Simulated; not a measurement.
The cell is BiTeI as a Janus 1T monolayer; cell and atoms were relaxed with r2SCAN. The sheet's in-plane cell has a = 4.402 Å, b = 4.402 Å (γ = 120.0°), and its outermost atoms lie 3.76 Å apart along the normal. Bi has 3 Te at 3.05 Å and 3 I at 3.27 Å; Te has 3 Bi at 3.05 Å; I has 3 Bi at 3.27 Å.

```xyz
3
Lattice="4.4018 0.0000 0.0000 -2.2009 3.8121 0.0000 0.0000 0.0000 30.7953" Properties=species:S:1:pos:R:3 pbc="T T F"
Bi    0.0000    0.0000    9.1244
Te    0.0000    2.5414   10.8162
I     2.2009    1.2707    7.0594
```
The sheet repeats along a and b alone.

The questions ask for values computed with an electronic-structure code on this geometry. Non-magnetic throughout. Whether this structure exists isn't addressed.

Given (6×6×1 mesh): PBE gives an indirect gap of 1.52 eV, from K–Γ (0.70 of the way from K) to Γ; the least direct gap is 1.90 eV at Γ–M (0.10 of the way from Γ).

Task: How does the gap change from PBE to LDA (6×6×1)?

Result: With LDA the valence top lies at K–Γ (0.72 of the way from K) and the conduction bottom at Γ, 1.41 eV higher; the smallest vertical gap, at Γ–M (0.10 of the way from Γ), is 1.81 eV. The gap differs by -0.11 eV from PBE's.

Task: What does r2SCAN give for the gap (6×6×1 mesh)?

Result: The r2SCAN gap is indirect, 1.82 eV (K–Γ (0.72 of the way from K) to Γ), below the direct gap of 2.19 eV at Γ–M (0.10 of the way from Γ). The gap differs by +0.30 eV from PBE's.

Task: What does HSE06 give for the gap (6×6×1 mesh)?

Result: With HSE06 the valence top lies at K–Γ (0.72 of the way from K) and the conduction bottom at Γ, 2.07 eV higher; the smallest vertical gap, at Γ–M (0.10 of the way from Γ), is 2.46 eV. The gap differs by +0.55 eV from PBE's.

Task: Estimate the gap with PBE0 on 6×6×1.

Result: With PBE0 the valence top lies at K–Γ (0.72 of the way from K) and the conduction bottom at Γ, 2.68 eV higher; the smallest vertical gap, at Γ–M (0.10 of the way from Γ), is 3.07 eV. The gap differs by +1.16 eV from PBE's.

Task: What do these levels agree on?

Result: r2SCAN covers 55 % of the step from PBE to HSE06. Among these functionals the gap stays indirect.

Where an edge lies off the special points, it is a point of the mesh or the k point where a search put PBE's edge or least direct gap, reused for the other functionals, whose own edges may lie a little apart; PBE's own value is read along its path and can be a few hundredths of an eV high.

The meshes of the hybrids are coarse, so their gaps aren't converged to the digits shown.

For some runs the program warns that the potential is rough where the density is thin, which bears on empty states near the vacuum.

Run but not listed, since they were read on a mesh alone, on too coarse a mesh, or into states of the vacuum: LC-ωPBE.

Cost: 8 timed runs behind this (inputs of 3 atoms) took 4.7 s to 6 min of wall time each (median 24 s), on 4 threads of AMD EPYC 7R43 (Zen 3). Among them: LDA single point, 4.7 s; PBE band structure, 8.1 s; r2SCAN single point, 12 s; r2SCAN relaxation, 42 s; HSE06 single point, 5.7 min; PBE0 single point, 6 min. Launch command: `dft run input.yaml --threads 4 --pin off --max-ram 5529MiB --backend cpu --events-out ev --progress --plain --runs-dir out`. This isn't a like-for-like benchmark. The hosts were shared, and the program was a development build.
